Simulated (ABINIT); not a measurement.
Crystal: Al2HCl.

```
CELL_PARAMETERS angstrom
3.78024 0.00000 0.00000
0.00000 3.78024 0.00000
0.00000 0.00000 5.58577
ATOMIC_POSITIONS crystal
Al 0.00000 0.50000 0.25955
Al 0.50000 0.00000 0.74045
H 0.50000 0.50000 0.50000
Cl 0.00000 0.00000 0.00000
```

The cell was built by a generator and needn't be a form met in nature.

Base run:

* Program: ABINIT 10.8.3 (patched build)
* Functional: LDA-Teter
* Potentials or basis: PseudoDojo NC SR LDA v0.4.1 standard
* Cutoff: 762 eV
* k mesh: 5 × 5 × 4
* Occupations: fermi-dirac, width 0.05 eV
* Spin: no spin polarisation

Its results: band gap on the k mesh none (metal or under the smearing width); pressure 1.2 GPa; largest force 2.439 eV/Å.

Task: The run is repeated on the same cell with these changes: functional from LDA-Teter to PW91; potentials or basis from PseudoDojo NC SR LDA v0.4.1 standard to PseudoDojo NC SR PBE v0.5 stringent; cutoff from 762 eV to 871 eV. What comes out?

Result: Band gap on the k mesh none (metal or under the smearing width); pressure 3.9 GPa; largest force 2.680 eV/Å.

Caveats: forces of over 1 eV/Å show positions far from the minimum, so gaps and moduli don't describe the material at rest (some runs); this build's PW91 may differ from other programs' (some runs); the potentials were made for another functional, which shifts forces and pressure (some runs).

Not every run made on this cell is shown here.

Wall-clock times with 4 atoms in the input: LDA-Teter single point, 24 s; PW91 single point, 30 s. They ran on one thread of Arm Neoverse V1. Launch command: `abinit run.abi > log 2>&1`. The times give a sense of scale, and aren't a controlled comparison. The hosts were shared with other jobs.
